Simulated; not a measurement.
Method: DFT PBE, scalar-relativistic, plane waves, PAW. All cells share a 420 eV cutoff and Γ-centred k meshes spaced at most about 0.3 Å⁻¹ (about 0.25 or finer for metals, 2π included). Collinear spin in cells that started with moments and kept them past the coarse steps, no spin elsewhere.

Temperature and zero-point effects are left out. All come from trial cells, and lower structures may exist.

**Question.** Which of these relaxed structures of VSeS₃ is the lowest in energy?
A.

```cif
data_structure
_symmetry_space_group_name_H-M 'P4mm'
_symmetry_Int_Tables_number 99
_cell_length_a 4.6310
_cell_length_b 4.6310
_cell_length_c 5.9532
_cell_angle_alpha 90.000
_cell_angle_beta 90.000
_cell_angle_gamma 90.000
_cell_volume 127.67
loop_
_atom_site_label
_atom_site_type_symbol
_atom_site_symmetry_multiplicity
_atom_site_Wyckoff_symbol
_atom_site_fract_x
_atom_site_fract_y
_atom_site_fract_z
_atom_site_occupancy
V1 V 1 b 0.50000 0.50000 0.54540 1
Se1 Se 1 a 0.00000 0.00000 0.80119 1
S1 S 1 b 0.50000 0.50000 0.20535 1
S2 S 2 c 0.50000 0.00000 0.66463 1
```

B.

```cif
data_structure
_symmetry_space_group_name_H-M 'P6_3/mmc'
_symmetry_Int_Tables_number 194
_cell_length_a 6.3997
_cell_length_b 6.3997
_cell_length_c 5.4313
_cell_angle_alpha 90.000
_cell_angle_beta 90.000
_cell_angle_gamma 120.000
_cell_volume 192.64
loop_
_atom_site_label
_atom_site_type_symbol
_atom_site_symmetry_multiplicity
_atom_site_Wyckoff_symbol
_atom_site_fract_x
_atom_site_fract_y
_atom_site_fract_z
_atom_site_occupancy
V1 V 2 a 0.00000 0.00000 0.00000 1
Se1 Se 2 d 0.33333 0.66667 0.75000 1
S1 S 6 h 0.16933 0.33866 0.25000 1
```

C.

```cif
data_structure
_symmetry_space_group_name_H-M 'Pm-3m'
_symmetry_Int_Tables_number 221
_cell_length_a 4.7333
_cell_length_b 4.7333
_cell_length_c 4.7333
_cell_angle_alpha 90.000
_cell_angle_beta 90.000
_cell_angle_gamma 90.000
_cell_volume 106.04
loop_
_atom_site_label
_atom_site_type_symbol
_atom_site_symmetry_multiplicity
_atom_site_Wyckoff_symbol
_atom_site_fract_x
_atom_site_fract_y
_atom_site_fract_z
_atom_site_occupancy
V1 V 1 a 0.00000 0.00000 0.00000 1
Se1 Se 1 b 0.50000 0.50000 0.50000 1
S1 S 3 c 0.00000 0.50000 0.50000 1
```

D.

```cif
data_structure
_symmetry_space_group_name_H-M 'Pm-3m'
_symmetry_Int_Tables_number 221
_cell_length_a 4.5571
_cell_length_b 4.5571
_cell_length_c 4.5571
_cell_angle_alpha 90.000
_cell_angle_beta 90.000
_cell_angle_gamma 90.000
_cell_volume 94.64
loop_
_atom_site_label
_atom_site_type_symbol
_atom_site_symmetry_multiplicity
_atom_site_Wyckoff_symbol
_atom_site_fract_x
_atom_site_fract_y
_atom_site_fract_z
_atom_site_occupancy
V1 V 1 a 0.00000 0.00000 0.00000 1
Se1 Se 1 b 0.50000 0.50000 0.50000 1
S1 S 3 d 0.50000 0.00000 0.00000 1
```

**Answer.** A. It has space group P4mm (No. 99); the next, B, with the hexagonal perovskite (2H) type, space group P6_3/mmc (No. 194), lies 248 meV/atom higher. Largest moments: A no spin, B 0.1 μB, D no spin, C 3.0 μB. Counting S or Se atoms around V (for each partner element, those within 1.25 times its shortest distance or 1.15 times the sum of covalent radii, where it is the nearest in units of that sum or under 1.3; a plus sign parts groups by distance over the sum of covalent radii), the lowest has V 1+4 and the next has V 6.

Weakly bound directions are ill-defined at this level, which has no dispersion term (P4mm, P6_3/mmc), and this can change margins and order among such cells. In P4mm, Pm-3m at 18.9 Å³/atom an odd number of electrons in the primitive cell allows no gap without spin; a larger cell or a magnetic state could open one. No Hubbard U is applied to the 3d shell of V. Another magnetic order may lie lower. Trial moments died out on the coarse mesh in P4mm and Pm-3m; another magnetic start might hold. Cells relaxed within their symmetry can be saddle points. Some candidate types were left out of the draw beforehand, so a known form may be missing.

Wall-clock times, where recorded: PBE single point (2 runs, 5 atoms), 9.4 to 29 s each; PBE cell relaxation (4 runs, 5 to 10 atoms), 25 s to 10 min each. They ran on one thread of Arm Neoverse V1. Launch command: `dft run input.yaml --threads 1 --pin off --max-ram 2560MiB --backend cpu --events-out ev --progress --plain --runs-dir out`. This isn't a like-for-like benchmark. The hosts were shared, so the times are rough. The program was a development build.
